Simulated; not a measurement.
## Relaxing tantalum (fcc)

All numbers below come from an electronic-structure code, DFT, PBEsol, plane waves (420 eV) with PAW, scalar-relativistic. The PAW files were generated under PBE, with cores re-solved for the functional.

k-point mesh 13×13×13, Fermi-Dirac smearing 0.1 eV, no spin polarisation. Cell and atoms relax.

Starting structure:

```yaml
crystal:
  lattice:
    - [0.0, 2.0825235034, 2.0825235034]
    - [2.0825235034, 0.0, 2.0825235034]
    - [2.0825235034, 2.0825235034, 0.0]
  atoms:
    - { symbol: Ta, position: [0.0, 0.0, 0.0] }
hamiltonian:
  xc: pbesol
  pseudopotentials:
    kind: paw
    paw:
      Ta: "pseudopotentials/Ta.paw"
basis:
  ecutwfc: 420
  fft_grid_basis: typed
kpoints:
  mp_grid: { grid: [13, 13, 13], shift: [0, 0, 0] }
magnetization:
  spin_polarized: false
scf:
  occupations: { method: fermi_dirac, width: 0.1 }
relax:
  max_steps: 60
  f_tol: 0.01
  cell: {}
```

The pressure at the start is 1.7 GPa. By how much does the volume change?

From 18.06 to 18.21 Å³ per atom, 0.8 %. The final cell has a = 4.176 Å.

How much energy does the relaxation gain?

0.8 meV per atom.

Path of the relaxation (the plane waves are chosen anew near the end, which can shift the energy a little):

| step | E − E(final) (meV/atom) | V (Å³/atom) | P (GPa) | max force (eV/Å) |
| --- | --- | --- | --- | --- |
| 0 | 0.77 | 18.063 | 1.68 | 0.000 |
| 1 | 0.06 | 18.216 | -0.05 | 0.000 |
| 2 | 0.06 | 18.211 | 0.00 | 0.000 |
| 3 | 0.00 | 18.211 | 0.00 | 0.000 |

Time and hardware: the PBEsol relaxation behind this took 3.3 s (wall time) on 2 threads (processor not recorded). The program was a development build.
